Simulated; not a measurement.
This log comes from an electronic-structure code, run on SrZrO3 built on the cubic perovskite prototype. The cell was relaxed with r2SCAN and then strained (uniaxial -1.0 % along z, other directions held), with the atoms relaxed again with r2SCAN; k points keep the names of the unstrained zone.

The cell:
```
Sr Zr O
1.0
     4.14767    0.00000    0.00000
     0.00000    4.14767    0.00000
     0.00000    0.00000    4.10619
Sr Zr O
1 1 3
Cartesian
  0.0000 0.0000 0.0000
  2.0738 2.0738 2.0531
  2.0738 2.0738 0.0000
  2.0738 0.0000 2.0531
  0.0000 2.0738 2.0531
```

Abridged output:
```
scf.n_extra_bands = 10 over 40 filled bands (N_el = 40.0): the run solves 50 bands
Functional definition: r2SCAN
Crystal: 5 atoms, lattice volume = 70.639 Å³
Basis set: ecut = 500 eV, 1807 PW (Γ)
Symmetry: 16 space group operations + 16 with time reversal
Magnetic group: BNS 123.340 (UNI 1000)
k-points: 40 of 216
preconditioner: auto → Resta (q_TF=auto, 2.482 Å⁻¹)  ε∞=3.8  [insulator: Δε(μ)=3.575 eV  ℏωp=24.2 eV]
SCF 1 converged in 9 iterations: F = -9456.341359 eV  dr2 = 5.42e-9
SCF converged after 9 iterations
Magnetization: |M| = 0.0000 μB,  M = (+0.0000, +0.0000, +0.0000) μB
Free energy (F): -9456.341359 eV
Fermi energy:    8.849071 eV
--- Forces (eV/Å), atoms counted from 1 ---
  atom   1  Sr      0.00000      0.00000      0.00000
  atom   2  Zr      0.00000      0.00000      0.00000
  atom   3  O       0.00000      0.00000      0.00000
  atom   4  O       0.00000      0.00000      0.00000
  atom   5  O       0.00000      0.00000      0.00000
--- Stress (GPa, compression-positive) ---
        0.765681       0.000000       0.000000
        0.000000       0.765681       0.000000
        0.000000       0.000000       3.566124
  P = ⅓ Tr σ = 1.6992 GPa (16.992 kbar)
--- Band table (eV; the first three rows and the last of 40) ---
  k-point 0: bands = […, 7.8144, 7.8144, 8.4570, 8.4570, 8.5717, 8.5717, 8.5947, 8.5947, 12.7244, 12.7244, 12.7581, 12.7581, 12.8232, 12.8232, …]
  k-point 1: bands = […, 7.6362, 7.6362, 7.7528, 7.7528, 8.4285, 8.4285, 8.5152, 8.5152, 12.8350, 12.8350, 13.3777, 13.3777, 13.4318, 13.4318, …]
  k-point 2: bands = […, 7.1362, 7.1362, 7.3197, 7.3197, 8.3565, 8.3565, 8.4551, 8.4551, 13.0592, 13.0592, 14.6482, 14.6482, 14.7082, 14.7082, …]
  k-point 39: bands = […, 5.4029, 5.4029, 8.8222, 8.8222, 8.8422, 8.8422, 8.8491, 8.8491, 15.6367, 15.6367, 15.6818, 15.6818, 15.6910, 15.6910, …]
```

bands.tsv, columns around the gap (it counts bands from 0):
```tsv
# k_distance	band_30	band_31	band_32	band_33	band_34	band_35	band_36	band_37	band_38	band_39	band_40	band_41	band_42	band_43	band_44	band_45	band_46	band_47
# fermi_ev = 8.849071
# [0, 0, 0] at k_distance = 0.000000
# [0, 0.5, 0] at k_distance = 0.757436
# [0.5, 0.5, 0] at k_distance = 1.514872
# [0.5, 0.5, 0.5] at k_distance = 2.279959
# levels_relative_to = fermi_ev
0.000	-1.068	-1.068	-1.035	-1.035	-0.392	-0.392	-0.277	-0.277	-0.254	-0.254	3.875	3.875	3.909	3.909	3.974	3.974	5.407	5.407
0.757	-1.926	-1.926	-1.837	-1.837	-1.674	-1.674	-0.502	-0.502	-0.392	-0.392	4.357	4.357	6.417	6.417	6.486	6.486	7.049	7.049
1.515	-2.376	-2.376	-1.487	-1.487	-1.486	-1.486	-0.713	-0.713	-0.094	-0.094	6.429	6.429	6.482	6.482	7.173	7.173	7.332	7.332
2.280	-3.510	-3.510	-3.446	-3.446	-0.027	-0.027	-0.007	-0.007	0.000	0.000	6.788	6.788	6.833	6.833	6.842	6.842	7.844	7.844
```
In order the rows are Γ, X, M, R.

**Question.** Reconstruct the input.

**Answer.**
```yaml
crystal:
  # lattice and atoms as above
kpoints:
  mp_grid: { grid: [6, 6, 6] }
  band_path:
    path: [[0.0, 0.0, 0.0], [0.0, 0.5, 0.0], [0.5, 0.5, 0.0], [0.5, 0.5, 0.5]]
    npoints: 1
hamiltonian:
  xc: r2scan
scf:
  occupations: { method: fixed }
  n_extra_bands: 10
magnetization:
  noncollinear: true
  spin_orbit: true
output:
  forces: true
  stress: true
  eigenvalues: true
```
A single point prints forces and stress when the output block asks for them. Each band holds one electron and the count is doubled, so the run is non-collinear with spin-orbit coupling. Not every key shows in the log; this is the file that was used, less any keys that only write grids.

It took 8 s on 1 × NVIDIA H100 80GB HBM3 with 2 threads of AMD EPYC 7R13 Processor (Zen 3), with other jobs on the host, load about 1.5 per core; peak host memory 1.4 GiB.

Non-magnetic throughout; all numbers are computed.
